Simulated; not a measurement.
Computed with DFT PBE, scalar-relativistic, plane waves, PAW. All cells share a 420 eV cutoff and Γ-centred k meshes spaced at most about 0.3 Å⁻¹ (about 0.25 or finer for metals, 2π included). Spin is collinear in cells that carry moments; the others ran without spin or lost their moments.

Each guess is relaxed in cell and atoms at zero pressure, on a coarse mesh first where it starts far from rest and then on a converged one. The steps can't lower the symmetry of the start, but it can rise. Energies are static (0 K, no zero-point motion).

Two unrelaxed guesses for Ti3C2:

Guess 1.

```
CELL_PARAMETERS angstrom
2.86243 0.00000 0.00000
0.00000 4.44058 0.00000
0.00000 0.00000 5.48003
ATOMIC_POSITIONS crystal
Ti 0.50000 0.50000 0.65538
Ti 0.50000 0.50000 0.34462
Ti 0.50000 0.50000 0.00000
C 0.75918 0.00000 0.00000
C 0.24082 0.00000 0.00000
```

Guess 2.

```
CELL_PARAMETERS angstrom
3.55871 0.00000 0.00000
0.00000 3.55871 0.00000
0.00000 0.00000 5.43882
ATOMIC_POSITIONS crystal
Ti 0.50000 0.00000 0.94301
Ti 0.00000 0.50000 0.94301
Ti 0.50000 0.50000 0.39377
C 0.50000 0.50000 0.68071
C 0.00000 0.00000 0.34867
```

Question: Which guess leads to the lower structure, and by how much?

Answer: Guess 2 ends lower, by 1.29 eV/atom. Guess 1: Pmmm at 13.9 Å³/atom → Pmmm at 17.8 Å³/atom; Guess 2: P4mm at 13.8 Å³/atom → P4mm at 14.3 Å³/atom. Counting C atoms around Ti (those within 1.25 times the shortest such distance or 1.15 times the sum of covalent radii, 1.27 where that leaves under three; a plus sign parts nearer from farther groups; the shortest distance is added where it exceeds 1.18 times the sum of covalent radii; a slash parts the counts of unlike sites), the end of guess 1 has Ti 4/4+4 from 3.6 Å and the end of guess 2 has Ti 2/4. The end of guess 1 holds C–C chains (shortest 1.31 Å); in the end of guess 2 the shortest C–C distance is 3.06 Å. End of guess 1. Conventional cell: a = 2.659 Å, b = 4.335 Å, c = 7.730 Å. Ti on a site of symmetry mmm has 4 C at 2.27 Å, 4 Ti at 2.66–2.74 Å and 4 C at 2.95 Å; around Ti on a site of symmetry mm2 lie 1 Ti at 2.26 Å and 3 Ti at 2.66–2.74 Å; C is surrounded by 2 C at 1.31–1.34 Å, 2 Ti at 2.27 Å, 2 C at 2.66 Å and 2 Ti at 2.95 Å. End of guess 2. Conventional cell: a = 4.102 Å, c = 4.261 Å. Ti on a site of symmetry 2mm is surrounded by 4 C at 2.08–2.14 Å and 6 Ti at 2.77–2.90 Å; Ti on a site of symmetry 4mm is surrounded by 1 C at 2.05 Å, 1 C at 2.21 Å and 4 Ti at 2.77 Å; around C on its first site lie 5 Ti at 2.05–2.08 Å and 1 Ti at 2.21 Å; 1 more site not described.

Ends held by symmetry can be saddle points. Neither end is the lowest form computed: that has space group P-3m1 (No. 164) and lies 0.72 eV/atom below the better end. The magnetic state reached may not be the lowest. Some types were kept out of the candidates beforehand, so the set may lack a known form.
